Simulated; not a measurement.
Method: DFT PBE, scalar-relativistic, plane waves, PAW. All cells share a 420 eV cutoff and Γ-centred k meshes spaced at most about 0.3 Å⁻¹ (about 0.25 or finer for metals, 2π included). No spin polarisation.

Each guess is relaxed in cell and atoms at zero pressure, on a coarse mesh first where it starts far from rest and then on a converged one. The steps can't lower the symmetry of the start, but it can rise. Energies are static (0 K, no zero-point motion).

Two unrelaxed guesses for ZnGa2O2:

A.

```yaml
crystal:
  lattice:
    - [4.45392, 0.00000, 0.00000]
    - [-2.22696, 3.85721, 0.00000]
    - [0.00000, 0.00000, 4.68153]
  atoms:
    - { symbol: Zn, position: [0.00000, 0.00000, 0.00000] }
    - { symbol: Ga, position: [0.33333, 0.66667, 0.50000] }
    - { symbol: Ga, position: [0.66667, 0.33333, 0.50000] }
    - { symbol: O, position: [0.00000, 0.00000, 0.61459] }
    - { symbol: O, position: [0.00000, 0.00000, 0.38541] }
```

B.

```yaml
crystal:
  lattice:
    - [-2.93985, 2.93985, 3.63665]
    - [2.93985, -2.93985, 3.63665]
    - [2.93985, 2.93985, -3.63665]
  atoms:
    - { symbol: Zn, position: [0.25000, 0.25000, 0.00000] }
    - { symbol: Zn, position: [0.75000, 0.75000, 0.00000] }
    - { symbol: Ga, position: [0.87940, 0.37940, 0.25880] }
    - { symbol: Ga, position: [0.37940, 0.12060, 0.50000] }
    - { symbol: Ga, position: [0.12060, 0.62060, 0.74120] }
    - { symbol: Ga, position: [0.62060, 0.87940, 0.50000] }
    - { symbol: O, position: [0.33120, 0.83120, 0.16240] }
    - { symbol: O, position: [0.83120, 0.66880, 0.50000] }
    - { symbol: O, position: [0.66880, 0.16880, 0.83760] }
    - { symbol: O, position: [0.16880, 0.33120, 0.50000] }
```

Task: Do they relax into the same structure? If not, which is lower?

Result: No. B ends lower, by 216 meV/atom. A: P6/mmm at 16.1 Å³/atom → P6/mmm at 19.8 Å³/atom; B: I4/mcm at 12.6 Å³/atom → I4/mcm at 17.1 Å³/atom. Counting O atoms around Ga and Zn (those within 1.25 times the shortest such distance or 1.15 times the sum of covalent radii; the shortest distance is added where it is long for a bond), the end of A has Zn 2, Ga 6 from 2.8 Å and the end of B has Zn 8 from 3.2 Å, Ga 3. End of A. Conventional cell: a = 4.283 Å, c = 6.235 Å. Zn has 2 O at 1.77 Å; Ga is surrounded by 3 Ga at 2.47 Å and 6 O at 2.82 Å; O has 1 Zn at 1.77 Å, 1 O at 2.70 Å and 6 Ga at 2.82 Å. End of B. Conventional cell: a = 6.741 Å, c = 7.545 Å. Zn is surrounded by 8 Ga at 3.16 Å and 8 O at 3.23 Å; Ga is surrounded by 3 O at 1.96–1.99 Å, 1 Ga at 3.02 Å and 4 Zn at 3.16 Å; O has 3 Ga at 1.96–1.99 Å, 1 O at 2.59 Å and 4 Zn at 3.23 Å.

Ends held by symmetry can be saddle points. Weakly bound directions are ill-defined at this level, which has no dispersion term (I4/mcm, P6/mmm), and this can change margins and order among such cells.
